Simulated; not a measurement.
# An added O started as a split pair with a Se atom in chalcopyrite CuGaSe2, 65 atoms, charge 0

All numbers come from an electronic-structure code (PAW, plane waves, no spin–orbit coupling) at the single k point (¼, ¼, ¼) without its symmetry partners. The atoms were relaxed with PBEsol in a fixed cell; other functionals are single points on those atoms unless said otherwise. The valence top and gap of the host come from the perfect supercell at Γ, which can miss a band edge that doesn't fold there, PBEsol gap 0.10 eV, r²SCAN gap 0.57 eV.

Cell: a = 11.140 Å, b = 11.140 Å, c = 11.071 Å, α = 90.00°, β = 90.00°, γ = 90.00°.

Nearest atoms after relaxation, from the placed atom (for vacancies from the middle of the vacant sites): Se at 1.86 Å, Ga at 1.91 Å, Cu at 2.06 Å, Se at 3.18 Å, Se at 3.30 Å, Ga at 3.32 Å, Se at 3.36 Å, Se at 3.44 Å.

Chemical potentials μ are those of reference phases of the elements at zero temperature by the same functional (the usual solids, diamond for C, grey Sn, and the molecules H2, N2, O2, F2, Cl2, Br2 and S8).

| functional | E(defect) − E(host) − Σ nμ + q·E_VBM (eV) | monopole (eV) | alignment (eV) | formation energy at E_F = VBM (eV) | moment (μB) | wall time, shared host |
| --- | --- | --- | --- | --- | --- | --- |
| PBEsol | 0.16 | 0.00 | 0.00 | 0.16 | 0 (no spin) | 33 s on NVIDIA H100 (relaxation) |
| r²SCAN | 0.41 | 0.00 | 0.00 | 0.41 | 0 (no spin) | 12 s on NVIDIA H100 |

r²SCAN one-electron levels near the gap (the ten most localised at most), from the host's valence top:

```tsv
level (eV)	spin	filling	atoms sharing it	element of the atom with most weight
-0.24	both	2.00	42.7	spread
-0.19	both	2.00	42.9	spread
```

All elements are taken at their own reference at once; growth conditions shift these energies, within the limits that competing phases set.

One k point and a cell of this size can leave errors of several tenths of an eV in such numbers.
